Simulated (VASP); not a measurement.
# AlN: G0W0 gap of a sheet against vacuum, part 2 of 5

Wanted: the quasiparticle gap of a sheet of AlN, and how far the repeats disturb it.

VASP 6.6.1, plane waves and PAW; the level of theory is named at each step.

So far. Step 2 (Relaxation): At PBE, with these data sets, the largest force is down to 0.0012 eV/Å. The lattice constant was typed and isn't relaxed: the sheet is compressed, by 19.8 N/m.

## Step 3: Ground state

This step: PBE; plane waves and PAW (Al_GW, N_GW) (VASP 6.6.1).

The orbitals come from a self-consistent PBE run with a tight EDIFF and a narrow smearing. KPOINTS_OPT adds the bands along a path, which shows whether the mesh holds the band edges.

Input file INCAR:

```
SYSTEM = AlN
PREC = Accurate
ENCUT = 450
EDIFF = 1E-08
NELM = 100
ISMEAR = 0
SIGMA = 0.01
LREAL = .FALSE.
ALGO = Normal
GGA = PE
NBANDS = 10
LORBIT = 11
LWAVE = .TRUE.
LCHARG = .FALSE.
KPAR = 8
```

Input file POSCAR:

```
AlN
1.0
    2.9192576153      0.0000000000      0.0000000000
   -1.4596288076      2.5281512550      0.0000000000
    0.0000000000      0.0000000000      8.0000000000
Al N
1 1
Direct
    0.3333333333      0.6666666667      0.5000312001
    0.6666666667      0.3333333333      0.4999687999
```

Input file KPOINTS:

```
Automatic mesh
0
Gamma
9 9 1
0 0 0
```

Input file KPOINTS_OPT:

```
Line mode
12
Line-mode
Reciprocal
  0.00000000   0.00000000   0.00000000 GAMMA
  0.50000000   0.00000000   0.00000000 M

  0.50000000   0.00000000   0.00000000 M
  0.33333333   0.33333333   0.00000000 K

  0.33333333   0.33333333   0.00000000 K
  0.00000000   0.00000000   0.00000000 GAMMA

  0.00000000   0.00000000   0.00000000 GAMMA
  0.00000000   0.00000000   0.50000000 A

  0.00000000   0.00000000   0.50000000 A
  0.50000000   0.00000000   0.50000000 L

  0.50000000   0.00000000   0.50000000 L
  0.33333333   0.33333333   0.50000000 H

  0.33333333   0.33333333   0.50000000 H
  0.00000000   0.00000000   0.50000000 A

  0.50000000   0.00000000   0.50000000 L
  0.50000000   0.00000000   0.00000000 M

  0.33333333   0.33333333   0.00000000 K
  0.33333333   0.33333333   0.50000000 H
```

The projector-augmented-wave data sets are Al_GW and N_GW (PBE family, release 64).

On the command line:

```bash
mpirun -np 8 vasp_std
```

Output:

```text
[banner, memory and clock lines left out]
running    8 mpi-ranks, on    1 nodes
 distrk:  each k-point on    1 cores,    8 groups
 distr:  one band on    1 cores,    1 groups

 POSCAR found type information on POSCAR AlN
 POSCAR found :  2 types and       2 ions
 [... a notice as in an earlier step ...]

 LDA part: xc-table for (Slater+PW92), standard interpolation
 POSCAR, INCAR and KPOINTS ok, starting setup
 FFT: planning ... GRIDC
 FFT: planning ... GRID_SOFT
 FFT: planning ... GRID
 WAVECAR not read
 entering main loop
       N       E                     dE             d eps       ncg     rms          rms(c)
DAV:   1     0.388301711163E+02    0.38830E+02   -0.31848E+03   240   0.547E+02
DAV:   2    -0.143615356723E+02   -0.53192E+02   -0.50571E+02   324   0.153E+02
DAV:   3    -0.181876688084E+02   -0.38261E+01   -0.38139E+01   308   0.470E+01
DAV:   4    -0.182231618165E+02   -0.35493E-01   -0.35486E-01   344   0.505E+00
DAV:   5    -0.182233952502E+02   -0.23343E-03   -0.23343E-03   320   0.366E-01    0.113E+01
DAV:   6    -0.136857087400E+02    0.45377E+01   -0.20939E+01   366   0.328E+01    0.280E+00
DAV:   7    -0.134724850007E+02    0.21322E+00   -0.30255E-01   294   0.294E+00    0.188E+00
DAV:   8    -0.133095863158E+02    0.16290E+00   -0.18471E-01   270   0.439E+00    0.341E-01
DAV:   9    -0.133008861667E+02    0.87001E-02   -0.13760E-01   328   0.181E+00    0.533E-01
DAV:  10    -0.132975970402E+02    0.32891E-02   -0.37811E-02   310   0.130E+00    0.126E-01
DAV:  11    -0.133014631055E+02   -0.38661E-02   -0.31479E-03   244   0.443E-01    0.783E-02
DAV:  12    -0.133024140278E+02   -0.95092E-03   -0.48505E-04   276   0.200E-01    0.150E-02
DAV:  13    -0.133024123588E+02    0.16690E-05   -0.33936E-05   260   0.353E-02    0.462E-03
DAV:  14    -0.133024239380E+02   -0.11579E-04   -0.49502E-06   278   0.167E-02    0.113E-03
DAV:  15    -0.133024242309E+02   -0.29290E-06   -0.17455E-07   318   0.292E-03    0.260E-04
DAV:  16    -0.133024243257E+02   -0.94855E-07   -0.30016E-08   288   0.907E-04    0.113E-04
DAV:  17    -0.133024243246E+02    0.11060E-08   -0.27743E-09   308   0.345E-04
   1 F= -.13302424E+02 E0= -.13302424E+02  d E =-.516355E-14
 Start KPOINTS_OPT (optional k-point list driver)
k-point batch [1-12\108]
       N       E                     dE             ncg
DAV:   1    -0.157877667264E+03   -0.19855E+04      240
DAV:   2    -0.587019698331E+03   -0.42914E+03      348
DAV:   3    -0.624583907835E+03   -0.37564E+02      278
DAV:   4    -0.624993507079E+03   -0.40960E+00      374
DAV:   5    -0.624997182130E+03   -0.36751E-02      286
DAV:   6    -0.624997212862E+03   -0.30732E-04      374
DAV:   7    -0.624997212924E+03   -0.61829E-07      296
DAV:   8    -0.624997212924E+03   -0.66370E-09      392
[...]
k-point batch [97-108\108]
       N       E                     dE             ncg
DAV:   1    -0.569126769944E+02   -0.41245E+04      240
DAV:   2    -0.610863917613E+03   -0.55395E+03      286
DAV:   3    -0.649815052907E+03   -0.38951E+02      424
DAV:   4    -0.649953113094E+03   -0.13806E+00      336
DAV:   5    -0.649953580710E+03   -0.46762E-03      380
DAV:   6    -0.649953582354E+03   -0.16437E-05      378
DAV:   7    -0.649953582361E+03   -0.68627E-08      402
 writing wavefunctions
```

The job ended after 9.8 s (8 MPI ranks of Intel Xeon Platinum 8259CL at 2.50GHz (Skylake/Cascade Lake), shared host; peak memory 1.3 GiB; 74 s of CPU time).

Parts of OUTCAR (step 3):

```text
The static configuration has the point symmetry C_3v.

 Found     12 irreducible k-points:

   k-points           NKPTS =     12   k-points in BZ     NKDIM =     12   number of bands    NBANDS=     10

   dimension x,y,z NGX =    20 NGY =   20 NGZ =   56
   dimension x,y,z NGXF=    40 NGYF=   40 NGZF=  112

   ENCUT  =  450.0 eV  33.07 Ry    5.75 a.u.   5.05  5.05 13.84*2*pi/ulx,y,z

   NELECT =       8.0000    total number of electrons

 E-fermi :  -1.8139

 k-point     1 :       0.0000    0.0000    0.0000
  band No.  band energies     occupation
      1     -16.0901      2.00000
      2      -4.5387      2.00000
      3      -2.2808      2.00000
      4      -2.2808      2.00000
      5       1.2713      0.00000
      6       4.4791      0.00000
      7       4.9273      0.00000
      8       9.8993      0.00000
      9      10.4896      0.00000
    ...

 k-point     2 :       0.1111   -0.0000    0.0000
  band No.  band energies     occupation
      1     -15.9230      2.00000
      2      -4.3423      2.00000
      3      -2.9387      2.00000
      4      -2.3759      2.00000
      5       1.6474      0.00000
      6       4.6150      0.00000
      7       5.3177      0.00000
      8       9.9963      0.00000
      9      10.2754      0.00000
    ...

  Total        8.8504506      8.8504506     -0.2348811      0.0000000     -0.0000000      0.0000000
  in kB      240.1654349    240.1654349     -6.3737223      0.0000000     -0.0000000      0.0000000
  external PRESSURE =     157.9857158 kB  Pullay stress =       0.0000000 kB

  energy-cutoff  :      450.00
  volume of cell :       59.04
      direct lattice vectors                 reciprocal lattice vectors
     2.919257615  0.000000000  0.000000000     0.342552845  0.197772977  0.000000000
    -1.459628808  2.528151255  0.000000000     0.000000000  0.395545954  0.000000000
     0.000000000  0.000000000  8.000000000     0.000000000  0.000000000  0.125000000

 POSITION                                       TOTAL-FORCE (eV/Angst)
 -----------------------------------------------------------------------------------
     -0.00000      1.68543      4.00025        -0.000000      0.000000     -0.001233
      1.45963      0.84272      3.99975         0.000000     -0.000000      0.001233
 -----------------------------------------------------------------------------------
    total drift:                                0.000002     -0.000001      0.000022

  FREE ENERGIE OF THE ION-ELECTRON SYSTEM (eV)
  ---------------------------------------------------
  free  energy   TOTEN  =       -13.3024243246 eV

  energy  without entropy=      -13.3024243246  energy(sigma->0) =      -13.30242432

 total charge
# of ion       s       p       d       tot
------------------------------------------
    1        0.518   0.716   0.314   1.549
    2        1.216   2.694   0.000   3.910
--------------------------------------------------
tot          1.735   3.410   0.314   5.459

[... 2 parts as in an earlier step ...]

[... 7 further parts left out ...]
```

Numbers from this step:

```yaml
free_energy_toten: -13.30 eV
fermi_energy: -1.814 eV
least_gap_on_mesh_and_path: 3.134 eV
least_direct_gap_on_mesh_and_path: 3.552 eV
```

The highest empty bands on the path are converged less tightly, to about 0.1 eV. The electronic bands at the labelled points (eV, zero at the valence-band top; v1 is the highest filled band, c1 the lowest empty one):

```
          point     v3     v2     v1    c1    c2    c3     c4
              Γ  -2.68  -0.42  -0.42  3.13  6.34  6.79  11.76
0.45 of the way  -2.56  -1.89  -0.76  4.49  6.76  8.15  11.03
              M  -5.04  -1.15  -0.35  5.99  7.41  9.03  10.52
0.45 of the way  -4.76  -2.02  -0.22  6.31  8.21  9.34  10.51
              K  -3.86  -3.63   0.00  7.05  8.88  9.34  10.25
0.55 of the way  -2.87  -1.65  -1.11  4.91  6.83  8.61  10.91
              Γ  -2.68  -0.42  -0.42  3.13  6.34  6.79  11.76
0.45 of the way  -2.68  -0.42  -0.42  3.29  5.43  7.84  10.81
              A  -2.68  -0.42  -0.42  3.63  4.69  9.33   9.37
0.55 of the way  -3.18  -1.58  -0.86  5.53  5.92  8.94  10.14
              L  -5.04  -1.15  -0.35  5.93  7.50  9.45  10.03
0.45 of the way  -4.76  -2.02  -0.22  6.26  8.35  9.69   9.98
              H  -3.86  -3.63   0.00  7.01  8.79  9.48  10.39
0.45 of the way  -3.43  -1.46  -1.27  6.15  6.22  9.03  10.58
              A  -2.68  -0.42  -0.42  3.63  4.69  9.33   9.37
      jump to L  -5.04  -1.15  -0.35  5.93  7.50  9.45  10.03
0.55 of the way  -5.04  -1.15  -0.35  5.96  7.45  9.18  10.27
              M  -5.04  -1.15  -0.35  5.99  7.41  9.03  10.52
      jump to K  -3.86  -3.63   0.00  7.05  8.88  9.34  10.25
0.45 of the way  -3.86  -3.63   0.00  7.03  8.84  9.40  10.31
              H  -3.86  -3.63   0.00  7.01  8.79  9.48  10.39
```

The electronic bands as a text plot (rows in eV, shown from -5.0 to 9.1 only):

```
    8.8 |    ++++++  +++    +          +++     +++++  +      ++++
    8.2 |          ++   +    +    +           +
    7.7 |   +    ++           +            +++      +       ++
    7.1 |+++ +        +++++++  +++        +     +++  +        +++
    6.5 |++++ +++  +++   ++  ++++             ++   +++
    5.9 |      + ++        +     +     +++++++        +     ++
    5.3 |     +                   +   +++             +++
    4.7 |    +              +      ++++                + +++
    4.1 |   +                ++      +                  ++
    3.5 | ++                      +++                     ++
    2.9 |+                     +++
    2.3 |
    1.8 |
    1.2 |
    0.6 |
    0.0 |          ******                    *******          ***
   -0.6 |*****  ***      **  ************ ***       ** *******
   -1.2 |  *  *****        **            ****         *  *  **
   -1.8 |   **     *      * ***       ***    **      ****
   -2.4 |****       *    *   *****  ****       *    *  ****
   -3.0 |    *       *  *   *     **    *       *  *  *    *
   -3.6 |     *       **   *             *       **           ***
   -4.2 |      *     ******                     ******        ***
   -4.7 |       *****                     ******            **
         Γ       M    K         Γ  A        L    H        A|LM|KH
```

The cell has a gap of 3.13 eV on mesh and path; the in-plane stress times the cell height is +19.2 N/m (compression positive), so the typed lattice constant isn't this level's equilibrium.

## Step 4: Empty bands, box 8 Å

ALGO = Exact makes the empty bands from the converged ground state in one step. LOPTICS writes the k-derivatives of the orbitals (WAVEDER), which give the long-wavelength limit of the screening.

Input file INCAR:

```
SYSTEM = AlN
PREC = Accurate
ENCUT = 450
ISMEAR = 0
SIGMA = 0.01
LREAL = .FALSE.
GGA = PE
NBANDS = 120
ALGO = Exact
NELM = 1
LWAVE = .TRUE.
LCHARG = .FALSE.
LOPTICS = .TRUE.
NEDOS = 1000
CSHIFT = 0.1
```

POSCAR is that of step 3.

KPOINTS is that of step 3.

On the command line:

```bash
mpirun -np 8 vasp_std
```

Output:

```text
[banner, memory and clock lines left out]
running    8 mpi-ranks, on    1 nodes
 distrk:  each k-point on    8 cores,    1 groups
 distr:  one band on    1 cores,    8 groups

 POSCAR found type information on POSCAR AlN
 POSCAR found :  2 types and       2 ions
 [... a notice as in an earlier step ...]

 LDA part: xc-table for (Slater+PW92), standard interpolation
 found WAVECAR, reading the header
  number of bands has changed, file:    10 present:   120
  trying to continue reading WAVECAR, but it might fail
 POSCAR, INCAR and KPOINTS ok, starting setup
 FFT: planning ... GRIDC
 FFT: planning ... GRID_SOFT
 FFT: planning ... GRID
 reading WAVECAR
 random initialization beyond band           10
 the WAVECAR file was read successfully
 initial charge from wavefunction
 entering main loop
       N       E                     dE             d eps       ncg     rms          rms(c)
DIA:   1    -0.133024243253E+02   -0.13302E+02    0.00000E+00     0   0.000E+00
   1 F= -.13302424E+02 E0= -.13302424E+02  d E =-.643914E-18
 writing wavefunctions
 optical routines
 imaginary and real dielectric function
 recalculating local potential from charge density
 direction            1
 direction            2
 direction            3
```

It took 17 s on 8 MPI ranks; peak memory 1.6 GiB; 2.1 min of CPU time.

Parts of OUTCAR (step 4):

```text
The static configuration has the point symmetry C_3v.

 Found     12 irreducible k-points:

   k-points           NKPTS =     12   k-points in BZ     NKDIM =     12   number of bands    NBANDS=    120

   NELECT =       8.0000    total number of electrons

 E-fermi :  -1.8055

 k-point     1 :       0.0000    0.0000    0.0000
  band No.  band energies     occupation
      1     -16.0901      2.00000
      2      -4.5387      2.00000
      3      -2.2808      2.00000
      4      -2.2808      2.00000
      5       1.2714      0.00000
      6       4.4791      0.00000
      7       4.9276      0.00000
      8       9.8994      0.00000
      9      10.4896      0.00000
    ...

 k-point     2 :       0.1111   -0.0000    0.0000
  band No.  band energies     occupation
      1     -15.9230      2.00000
      2      -4.3423      2.00000
      3      -2.9387      2.00000
      4      -2.3759      2.00000
      5       1.6475      0.00000
      6       4.6150      0.00000
      7       5.3179      0.00000
      8       9.9964      0.00000
      9      10.2754      0.00000
    ...

  Total        8.8504652      8.8504652     -0.2348350      0.0000000      0.0000000     -0.0000000
  in kB      240.1658318    240.1658318     -6.3724728      0.0000000      0.0000000     -0.0000000
  external PRESSURE =     157.9863970 kB  Pullay stress =       0.0000000 kB

 POSITION                                       TOTAL-FORCE (eV/Angst)
 -----------------------------------------------------------------------------------
     -0.00000      1.68543      4.00025        -0.000000      0.000000     -0.001232
      1.45963      0.84272      3.99975         0.000000     -0.000000      0.001232
 -----------------------------------------------------------------------------------
    total drift:                                0.000002     -0.000001      0.000020

  FREE ENERGIE OF THE ION-ELECTRON SYSTEM (eV)
  ---------------------------------------------------
  free  energy   TOTEN  =       -13.3024243253 eV

  energy  without entropy=      -13.3024243253  energy(sigma->0) =      -13.30242433

 plasma frequency squared (from intraband transitions) (eV^2)
  --------------------------------------------------------------------------------------
       0.000       0.000       0.000
       0.000       0.000       0.000
       0.000       0.000       0.000

[... 8 parts as in an earlier step ...]

[... 4 further parts left out ...]
```

The gap is read on the k-mesh alone, so it is an upper bound where the band edges lie off the mesh.

Numbers from this step:

- gap on the k-mesh: 3.134 eV
- least direct gap on the k-mesh: 3.552 eV

WAVECAR now holds 120 bands for 8 electrons.

[end of part 2 of 5]

[Lines on the potential files, build, host, timing and source positions are cut from VASP's logs without a mark.]

[Logs are printed without paths, hosts, clocks, repeated set-up lines and the standing remarks that a program may print on its own settings, such as how far it seeks lower states.]

[Hosts, paths, dates, database ids (printed as entryN), source tags and the programs' standing remarks are cut or masked in the printed files.]

[Pressures printed for these runs are not shown converged in the cutoff: they can be off by several GPa and have the wrong sign.]

[In band tables of VASP the shares of atoms and orbitals are scaled to a sum of 1 inside the atoms' spheres.]
